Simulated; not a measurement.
Computed with DFT PBE, scalar-relativistic, plane waves, PAW. All cells share a 420 eV cutoff and Γ-centred k meshes spaced about 0.3 Å⁻¹ or finer (0.25 for metals, 2π included). Collinear spin where magnetic atoms keep a moment.

Relaxed structures of ZnCu₂Br₃, with energies over the first row. Coordination counts Br atoms around Cu and Zn (those within 1.25 times the shortest such distance or 1.15 times the sum of covalent radii; a plus sign parts nearer from farther groups; the shortest distance is added where it is long for a bond).

```tsv
#	form	sites	V (Å³/atom)	coordination	ΔE (meV/atom)	moments
1	P-3m1	Zn 1a; Cu 2d; Br 1b, 2d	21.3	Zn 6 from 2.9 Å, Cu 6	0	no moments
2	P-4m2	Zn 1a; Cu 2g; Br 1b, 2g	27.1	Zn 4, Cu 1+4	5	no moments
3	P-6m2	Zn 1a; Cu 2g; Br 1d, 2i	21.9	Zn 6 from 3.0 Å, Cu 6	30	no moments
4	I4/mmm	Zn 2a; Cu 4e; Br 4d, 2b	26.1	Zn 4+8 from 3.5 Å, Cu 5	49	no moments
5	P6/mmm	Zn 1b; Cu 2c; Br 2d, 1a	28.1	Zn 2, Cu 2	111	no moments
```

A further structure, relaxed alike (no moments):

```cif
data_structure
_symmetry_space_group_name_H-M 'P-62m'
_symmetry_Int_Tables_number 189
_cell_length_a 6.9902
_cell_length_b 6.9902
_cell_length_c 4.0579
_cell_angle_alpha 90.000
_cell_angle_beta 90.000
_cell_angle_gamma 120.000
_cell_volume 171.72
loop_
_atom_site_label
_atom_site_type_symbol
_atom_site_symmetry_multiplicity
_atom_site_Wyckoff_symbol
_atom_site_fract_x
_atom_site_fract_y
_atom_site_fract_z
_atom_site_occupancy
Zn1 Zn 1 b 0.00000 0.00000 0.50000 1
Cu1 Cu 2 c 0.33333 0.66667 0.00000 1
Br1 Br 3 f 0.67944 0.00000 0.00000 1
```

Problem. Where does it fall in the ranking, and at what energy?

Solution. It is the lowest, 44 meV/atom below row 1, with space group P-62m (No. 189) and 28.6 Å³/atom. Counting Br atoms around Cu and Zn, this cell has Zn 6 from 3.0 Å, Cu 3 and row 1 has Zn 6 from 2.9 Å, Cu 6. Around Zn lie 6 Br at 3.02 Å; Cu has 3 Br at 2.38 Å; Br is surrounded by 2 Cu at 2.38 Å and 2 Zn at 3.02 Å.

The k mesh leaves some 4 meV/atom of noise in the energy of each metallic cell. Weakly bound directions are ill-defined at this level, which has no dispersion term (P-4m2, P6/mmm), and this can change margins and order among such cells. In such compounds of Cu a zero gap at this level may well be an artefact, since no Hubbard U is applied. In P-3m1, P-4m2, P-6m2, P6/mmm an odd number of electrons in the primitive cell allows no gap without spin; a larger cell or a magnetic state could open one. Trial moments fell under 0.15 μB along the way in P-62m, P-3m1, P-4m2, P-6m2, I4/mmm and P6/mmm; another start might hold them. The further cell has imaginary phonons (to 48i cm⁻¹ on its k mesh, which matters in a metal), so it may be a saddle point. A kick in its own cell came back all the same. Other cells relaxed within their symmetry can be saddle points. Some structure types and database cells were kept out of the candidates from the start, so a known form may be missing.

Wall times, where recorded: PBE cell relaxation (12 runs, 6 atoms), 33 s to 9.5 min each on one thread; PBE phonon run, 4.1 min on 3 threads. They ran on Arm Neoverse V2. Launch command of the longest: `dft run input.yaml --threads 1 --pin off --max-ram 2560MiB --backend cpu --events-out ev --progress --plain --runs-dir out`. This isn't a like-for-like benchmark. The hosts were shared, so the times are rough. The program was a development build.
